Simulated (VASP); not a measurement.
# Si (Fd-3m) in VASP: elastic constants with PBEsol

Aim: the elastic constants of Si with PBEsol.

Everything below comes from runs of VASP 6.6.1. Logs are shortened: lines on timing, memory, paths and dates and some standing lists are left out, and cuts for length are marked.

### Step 1. Starting point

Symmetry: Fd-3m, No. 227, cubic system. The conventional cell has a = 5.306 Å, b = 5.306 Å, c = 5.306 Å, α = 90.00°, β = 90.00°, γ = 90.00°. Around Si (site symmetry -43m) lie 4 Si at 2.30 Å.

### Step 2. Elastic constants, PBEsol

File INCAR:

```
  PREC = Accurate
  ENCUT = 600
  EDIFF = 1E-8
  ISMEAR = 0
  SIGMA = 0.01
  LREAL = False
  LASPH = True
  NELM = 60
  ALGO = Fast
  ISIF = 3
  LWAVE = False
  LCHARG = False
  GGA = PS
  NBANDS = 11
  IBRION = 6
  NFREE = 2
  POTIM = 0.015
  NSW = 1
```

File KPOINTS:

```
Automatic mesh
0
Gamma
  12 12 12
```

File POSCAR:

```
Si
1.0
    0.0000000000      2.6532026038      2.6532026038
    2.6532026038      0.0000000000      2.6532026038
    2.6532026038      2.6532026038      0.0000000000
Si
2
Direct
    0.7500000000      0.7500000000      0.7500000000
    0.5000000000      0.5000000000      0.5000000000
```

Potentials or basis: VASP PAW PBE potentials, release 64 (Si).

Command:

```bash
cat potpaw_PBE.64/Si/POTCAR > POTCAR
mpirun -np 1 vasp_std > vasp.out
```

OUTCAR:

```text
PREC = Accurate
   ENCUT = 600
   EDIFF = 1E-8
   ISMEAR = 0
   LREAL = False
   LASPH = True
   NELM = 60
   ISIF = 3
   GGA = PS
   IBRION = 6
   NFREE = 2
   POTIM = 0.015
   NSW = 1

 ion  position               nearest neighbor table
   1  0.750  0.750  0.750-   2 2.30   2 2.30   2 2.30   2 2.30
   2  0.500  0.500  0.500-   1 2.30   1 2.30   1 2.30   1 2.30

  LATTYP: Found a face centered cubic cell.
 ALAT       =     5.3064052076

  Lattice vectors:

 A1 = (   0.0000000000,   2.6532026038,   2.6532026038)
 A2 = (   2.6532026038,   0.0000000000,   2.6532026038)
 A3 = (   2.6532026038,   2.6532026038,   0.0000000000)

Analysis of symmetry for initial positions (statically):
=====================================================================
 Subroutine PRICEL returns:
 Original cell was already a primitive cell.

 Routine SETGRP: Setting up the symmetry group for a
 face centered cubic supercell.

 Subroutine GETGRP returns: Found 48 space group operations
 (whereof 24 operations were pure point group operations)
 out of a pool of 48 trial point group operations.

The static configuration has the point symmetry T_d .
 The point group associated with its full space group is O_h .

Analysis of symmetry for dynamics (positions and initial velocities):
=====================================================================
 Subroutine PRICEL returns:
 Original cell was already a primitive cell.

 Routine SETGRP: Setting up the symmetry group for a
 face centered cubic supercell.

 Subroutine GETGRP returns: Found 48 space group operations
 (whereof 24 operations were pure point group operations)
 out of a pool of 48 trial point group operations.

The dynamic configuration has the point symmetry T_d .
 The point group associated with its full space group is O_h .

 Subroutine INISYM returns: Found 48 space group operations
 (whereof 24 operations are pure point group operations),
 and found     1 'primitive' translations

----------------------------------------------------------------------------------------

                                     Primitive cell

  volume of cell :      37.3544

  direct lattice vectors                    reciprocal lattice vectors
     0.000000000  2.653202604  2.653202604    -0.188451496  0.188451496  0.188451496
     2.653202604  0.000000000  2.653202604     0.188451496 -0.188451496  0.188451496
     2.653202604  2.653202604  0.000000000     0.188451496  0.188451496 -0.188451496

  length of vectors
     3.752195106  3.752195106  3.752195106     0.326407566  0.326407566  0.326407566

  position of ions in fractional coordinates (direct lattice)
     0.750000000  0.750000000  0.750000000
     0.500000000  0.500000000  0.500000000

  ion indices of the primitive-cell ions
   primitive index   ion index
                 1           1
                 2           2

----------------------------------------------------------------------------------------

 KPOINTS: Automatic mesh

Automatic generation of k-mesh.
 Grid dimensions read from file:
 generate k-points for:   12   12   12

 Generating k-lattice:

  Cartesian coordinates                     Fractional coordinates (reciprocal lattice)
    -0.015704291  0.015704291  0.015704291     0.083333333  0.000000000  0.000000000
     0.015704291 -0.015704291  0.015704291     0.000000000  0.083333333  0.000000000
     0.015704291  0.015704291 -0.015704291     0.000000000  0.000000000  0.083333333

  Length of vectors
     0.027200630  0.027200630  0.027200630

  Shift w.r.t. Gamma in fractional coordinates (k-lattice)
     0.000000000  0.000000000  0.000000000

 Subroutine IBZKPT returns following result:
 ===========================================

 Found     72 irreducible k-points:

 Following reciprocal coordinates:
            Coordinates               Weight
  0.000000  0.000000  0.000000      1.000000
  0.083333  0.000000  0.000000      8.000000
  0.166667  0.000000  0.000000      8.000000
[... 56 lines left out ...]
   EFERMI_NEDOS =   21; number of points for ismear=-14 and -15
   IALGO  =     68    algorithm
   IMIX   =      4    mixing-type and parameters
     AMIX     =   0.40;   BMIX     =  1.00
     AMIX_MAG =   1.60;   BMIX_MAG =  1.00
  volume/ion in A,a.u.               =      18.68       126.04
  Fermi-wavevector in a.u.,A,eV,Ry     =   0.979470  1.850930 13.052902  0.959361
  Thomas-Fermi vector in A             =   2.110325
   LORBIT       =      0    0 simple, 1 ext, 2 COOP (PROOUT), +10 PAW based schemes
   GGA     = PS    functional components
   LHFCALC =     F    Hartree Fock is set to
   AEXX    =    0.0000 exact exchange contribution
   IVDW    =     0    specifies the selected vdW correction
   LEPSILON=     F    determine dielectric tensor
   LRPA    =     F    only Hartree local field effects (RPA)
 finite differences with symmetry
 non-spin polarized calculation
 RMM-DIIS sequential band-by-band and
 Gauss-broadening in eV      SIGMA  =   0.01
  energy-cutoff  :      600.00
  volume of cell :       37.35
 maximum number of plane-waves:      1283
 NGX is ok and might be reduce to    30
   NGX = 15   NGY = 15   NGZ = 15

--------------------------------------- Ionic step        1  -------------------------------------------

 number of electron       7.9999999 magnetization

 Free energy of the ion-electron system (eV)
  ---------------------------------------------------
  ext. energy  EPLUGINS =         0.00000000
  ---------------------------------------------------
  free energy    TOTEN  =       -11.42849160 eV

  energy without entropy =      -11.42849160  energy(sigma->0) =      -11.42849160

------------------------ aborting loop because EDIFF is reached ----------------------------------------

  FORCE on cell =-STRESS in cart. coord.  units (eV):
  Direction    XX          YY          ZZ          XY          YZ          ZX
  --------------------------------------------------------------------------------------
  -------------------------------------------------------------------------------------
  Total        1.8386846      1.8386846      1.8386846     -0.0000000      0.0000000      0.0000000
  in kB       78.8635973     78.8635973     78.8635973     -0.0000000      0.0000000      0.0000000
  external PRESSURE =      78.8635973 kB  Pullay stress =       0.0000000 kB
[... 89 lines left out ...]
  FREE ENERGIE OF THE ION-ELECTRON SYSTEM (eV)
  ---------------------------------------------------
  free  energy   TOTEN  =       -11.3959843222 eV

  energy  without entropy=      -11.3959843222  energy(sigma->0) =      -11.39598432

[... ionic steps 4 to 12 ...]

--------------------------------------- Ionic step       13  -------------------------------------------

 number of electron       8.0000000 magnetization

------------------------ aborting loop because EDIFF is reached ----------------------------------------
[... 67 lines left out ...]
--------------------------------------- Ionic step       15  -------------------------------------------

 number of electron       8.0000000 magnetization

 Free energy of the ion-electron system (eV)
  ---------------------------------------------------
  ext. energy  EPLUGINS =         0.00000000
  ---------------------------------------------------
  free energy    TOTEN  =       -11.42675985 eV

  energy without entropy =      -11.42675985  energy(sigma->0) =      -11.42675985

 E-fermi :   6.6351     XC(G=0):  -9.8223

 val. band max:        6.5903860871   @ k =   0.0000   0.0000   0.0000
 cond. band min:       6.8390387853   @ k =   0.0000   0.4167   0.4167
 fundamental gap:      0.2486526982
 Fermi energy:         6.6350598159

 k-point     1 :       0.0000    0.0000    0.0000
  band No.  band energies     occupation
      1      -5.9686      2.00000
      2       6.4422      2.00000
      3       6.5168      2.00000
      4       6.5904      2.00000
      5       9.0162      0.00000
      6       9.0573      0.00000
      7       9.1000      0.00000
      8      10.6511      0.00000
      9      14.2382      0.00000
     10      14.2398      0.00000
     11      14.5171      0.00000
[... 309 lines left out ...]
 k-point    24 :      -0.4167    0.1667    0.0000
  band No.  band energies     occupation
      1      -3.1358      2.00000
      2      -0.6169      2.00000
      3       3.3526      2.00000
      4       4.8102      2.00000
      5       8.6309      0.00000
      6      10.6959      0.00000
      7      10.9212      0.00000
      8      14.6727      0.00000
      9      15.2677      0.00000
     10      15.3911      0.00000
     11      17.9198      0.00000

 [... further k-points ...]
[... 5 lines left out ...]
  --------------------------------------------------------------------------------------
  -------------------------------------------------------------------------------------
  Total        1.8373670      1.8422131      1.8422131      0.0000000      0.1992763      0.0000000
  in kB       78.8070837     79.0149379     79.0149379      0.0000000      8.5472201      0.0000000
  external PRESSURE =      78.9456532 kB  Pullay stress =       0.0000000 kB
[... 17 lines left out ...]
  FREE ENERGIE OF THE ION-ELECTRON SYSTEM (eV)
  ---------------------------------------------------
  free  energy   TOTEN  =       -11.4267598460 eV

  energy  without entropy=      -11.4267598460  energy(sigma->0) =      -11.42675985

 INTERNAL STRAIN TENSORS FROM STRAINED CELLS
 ============================================

 INTERNAL STRAIN TENSOR FOR ION    1 for displacements in x,y,z  (eV/Angst):
          X           Y           Z          XY          YZ          ZX
  --------------------------------------------------------------------------------
  x    -0.00000     0.00000     0.00000     0.00000   -13.28658     0.00000
  y    -0.00000     0.00000     0.00000     0.00000     0.00000   -13.28640
  z     0.00000     0.00000    -0.00000   -13.28645    -0.00000     0.00000

 INTERNAL STRAIN TENSORS FROM DISPLACED ATOMS
 ============================================

 INTERNAL STRAIN TENSOR FOR ION    1 for displacements in x,y,z  (eV/Angst):
          X           Y           Z          XY          YZ          ZX
  --------------------------------------------------------------------------------
  x     0.00000    -0.00000    -0.00000     0.00000   -13.28187     0.00000
  y    -0.00000    -0.00000    -0.00000     0.00000     0.00000   -13.28187
  z    -0.00000    -0.00000     0.00000   -13.28187     0.00000     0.00000

 INTERNAL STRAIN TENSOR FOR ION    2 for displacements in x,y,z  (eV/Angst):
          X           Y           Z          XY          YZ          ZX
  --------------------------------------------------------------------------------
  x    -0.00000     0.00000     0.00000     0.00000    13.28187     0.00000
  y     0.00000     0.00000     0.00000     0.00000     0.00000    13.28187
  z     0.00000     0.00000    -0.00000    13.28187     0.00000     0.00000

 Eigenvectors and eigenvalues of the dynamical matrix
 ----------------------------------------------------

   1 f  =   16.369332 THz   102.851547 2PiTHz  546.022143 cm-1    67.698087 meV
             X         Y         Z           dx          dy          dz
      3.979804  3.979804  3.979804     0.000000   -0.707107    0.000000
      2.653203  2.653203  2.653203     0.000000    0.707107    0.000000
[... 21 lines left out ...]
   6 f  =    0.000000 THz     0.000000 2PiTHz    0.000000 cm-1     0.000000 meV
             X         Y         Z           dx          dy          dz
      3.979804  3.979804  3.979804     0.000000    0.000000    0.707107
      2.653203  2.653203  2.653203     0.000000    0.000000    0.707107

--------------------------------------------------------------------------------------------------------

 ELASTIC MODULI CONTR FROM IONIC RELAXATION (kBar)
 Direction    XX          YY          ZZ          XY          YZ          ZX
 --------------------------------------------------------------------------------
 XX          -0.0000     -0.0000      0.0000     -0.0000      0.0000     -0.0000
 YY          -0.0000     -0.0000     -0.0000     -0.0000     -0.0000     -0.0000
 ZZ           0.0000     -0.0000     -0.0000      0.0000     -0.0000     -0.0000
 XY          -0.0000     -0.0000      0.0000   -491.4539      0.0000      0.0000
 YZ           0.0000     -0.0000     -0.0000      0.0000   -491.4539      0.0000
 ZX          -0.0000     -0.0000     -0.0000      0.0000      0.0000   -491.4539
 --------------------------------------------------------------------------------

 TOTAL ELASTIC MODULI (kBar)
 Direction    XX          YY          ZZ          XY          YZ          ZX
 --------------------------------------------------------------------------------
 XX        1793.3629    868.0870    868.0870     -0.0000      0.0000     -0.0000
 YY         868.0870   1793.3629    868.0870     -0.0000     -0.0000     -0.0000
 ZZ         868.0870    868.0870   1793.3629      0.0000     -0.0000     -0.0000
 XY          -0.0000     -0.0000      0.0000    765.5737      0.0000      0.0000
 YZ           0.0000     -0.0000     -0.0000      0.0000    765.5737      0.0000
 ZX          -0.0000     -0.0000     -0.0000      0.0000      0.0000    765.5737
 --------------------------------------------------------------------------------
```

It took 16 min on 1 thread of Intel Xeon Platinum 8488C (Sapphire Rapids), shared host; peak memory 0.45 GiB.

Results:

| Quantity | Value |
| --- | --- |
| Elastic constants C11, C12, C44 | 187, 95, 77 GPa |
| Voigt bulk modulus | 126 GPa |
| Highest phonon frequency at Γ | 546 cm⁻¹ |

Phonon frequencies in cm⁻¹ (negative: imaginary):
```csv
q point,frequencies
"(0.000, 0.000, 0.000)",0 0 0 546 546 546
```

Elastic tensor in Voigt notation (GPa, in the Cartesian axes of the cell as first typed):
```
187  95  95   0   0   0
 95 187  95   0   0   0
 95  95 187   0   0   0
  0   0   0  77   0   0
  0   0   0   0  77   0
  0   0   0   0   0  77
```

Clamped-ion elastic tensor (GPa):
```
187  95  95   0   0   0
 95 187  95   0   0   0
 95  95 187   0   0   0
  0   0   0 126   0   0
  0   0   0   0 126   0
  0   0   0   0   0 126
```

Pressure term: the cell is under a pressure of 7.9 GPa, the mean of the first three numbers on the first "in kB" line of OUTCAR. With IBRION = 6, VASP's tables follow a convention in which the nine constants of the upper-left block (C11, C12, …, C33) lack the cell's pressure, while stability, moduli and sound speeds follow from the slopes of stress against strain, which include it. So 7.9 GPa was added to those nine, and the others, such as C44, are unchanged. That makes C11 187 GPa in place of 179, and the Voigt bulk modulus 126 GPa in place of 118. The table in the OUTCAR excerpt is as VASP printed it.

Caveat: the cell is under stress, which shifts elastic constants; the PAW data sets were made with another functional, which shifts forces and pressure a little.
